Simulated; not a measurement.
Computed with DFT PBE, scalar-relativistic, plane waves, PAW. Settings: cutoff 420 eV, Γ-centred meshes spaced at most about 0.3 Å⁻¹, and about 0.25 Å⁻¹ or finer for metals (2π included), Gaussian smearing. No spin polarisation in the final relaxations.

All energies are static (0 K, no zero-point motion). All come from trial cells, and lower structures may exist.

Question: Which of these relaxed structures of Sb is the lowest in energy?
A.

```
CELL_PARAMETERS angstrom
3.08415 0.00000 0.00000
0.00000 6.26103 0.00000
0.00000 0.00000 8.55491
ATOMIC_POSITIONS crystal
Sb 0.50000 0.75136 0.31831
Sb 0.50000 0.24864 0.31831
Sb 0.50000 0.75136 0.68169
Sb 0.50000 0.24864 0.68169
Sb 0.50000 0.50000 0.00000
```

B.

```
CELL_PARAMETERS angstrom
0.00000 3.08591 5.32891
3.06613 0.00000 5.32891
3.06613 3.08591 0.00000
ATOMIC_POSITIONS crystal
Sb 0.50000 0.50000 0.50000
Sb 0.50000 0.00000 0.50000
Sb 0.00000 0.50000 0.00000
```

C.

```
CELL_PARAMETERS angstrom
4.18479 0.00000 0.00000
-2.09240 3.62414 0.00000
0.00000 0.00000 6.73414
ATOMIC_POSITIONS crystal
Sb 0.66667 0.33333 0.71387
Sb 0.66667 0.33333 0.28613
Sb 0.00000 0.00000 0.00000
```

Answer: A. It has space group Pmmm (No. 47); the next, C, with space group P-6m2 (No. 187), lies 183 meV/atom higher. Counting all near atoms (those within 1.25 times the shortest such distance or 1.15 times the sum of covalent radii; a slash parts the counts of unlike sites), the lowest has Sb 6 and the next has Sb 4/6.

Spin–orbit coupling, which can matter for Sb, is left out. With atoms moved at random, Pmmm came back. Other cells relaxed within their symmetry can be saddle points. The part of the Crystallography Open Database at hand lists Sb in space groups No. 139, 166, 194, 221, 225 and others; no cell shown has one of them. Some types were kept out of the candidates beforehand, so the set may lack a known form.

Timing: 3 of the runs behind this (PBE cell relaxation; inputs of 3 to 5 atoms) took 2.1 to 6.2 min of wall time each, on one thread of various Intel Xeon processors. Launch command: `dft run input.yaml --threads 1 --pin off --max-ram 2560MiB --backend cpu --events-out ev --progress --plain --runs-dir out`. The hosts were shared, and the program was a development build.
